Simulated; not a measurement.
Set up this calculation, as the native input.

| Item | Value |
| --- | --- |
| Task | band structure |
| Functional | PBE |
| Potentials or basis | built-in PAW |
| Cutoff | 420 eV (not typed: the program's choice for these potentials) |
| k mesh | 8 × 8 × 8 |
| Occupations | fermi-dirac, width 0.05 eV |
| Spin | no spin polarisation |
| Path | [["G", "M", "K", "G", "A", "L", "H", "A"], ["L", "M"], ["K", "H"]] |
| Points for each segment of the path | 14 |

HgS:

```
Hg S
1.0
     3.84237    0.00000    0.00000
    -1.92118    3.32759    0.00000
     0.00000    0.00000    3.49178
Hg S
1 1
Direct
  0.00000 0.00000 0.00000
  0.33333 0.66667 0.50000
```

The cell was built by a generator and needn't be a form met in nature.

The input as run:

input.yaml

```yaml
crystal:
  lattice:
    - [3.84237, 0.0, 0.0]
    - [-1.92118, 3.32759, 0.0]
    - [0.0, 0.0, 3.49178]
  atoms:
    - { symbol: Hg, position: [0.0, 0.0, 0.0] }
    - { symbol: S, position: [0.33333, 0.66667, 0.5] }
hamiltonian:
  xc: pbe
  pseudopotentials: { kind: paw }
kpoints:
  mp_grid: { grid: [8, 8, 8] }
  band_path:
    path:
      - [[0.0, 0.0, 0.0], [0.5, 0.0, 0.0], [0.3333333333, 0.3333333333, 0.0], [0.0, 0.0, 0.0], [0.0, 0.0, 0.5], [0.5, 0.0, 0.5], [0.3333333333, 0.3333333333, 0.5], [0.0, 0.0, 0.5]]
      - [[0.5, 0.0, 0.5], [0.5, 0.0, 0.0]]
      - [[0.3333333333, 0.3333333333, 0.0], [0.3333333333, 0.3333333333, 0.5]]
    npoints: 14
scf:
  occupations: { method: fermi_dirac, width: 0.05 }
  n_extra_bands: 6
output:
  forces: true
  stress: true
  eigenvalues: true
  fatbands: true
```

Potentials or basis: built-in PAW.

Launch:

```sh
$ dft run input.yaml --threads 2 --pin off --max-ram 5632MiB --backend cpu --events-out ev --progress --plain --runs-dir out
```

Results of the run:

```yaml
Pressure: 0.0 GPa
Band_gap_on_the_k_mesh: none (metal or under the smearing width)
```

Caveat: spin-orbit coupling is left out, which moves the levels of the heavy elements.

Wall time 4.1 s on 2 threads of Arm Neoverse V2, on a shared host, peak memory 0.33 GiB.
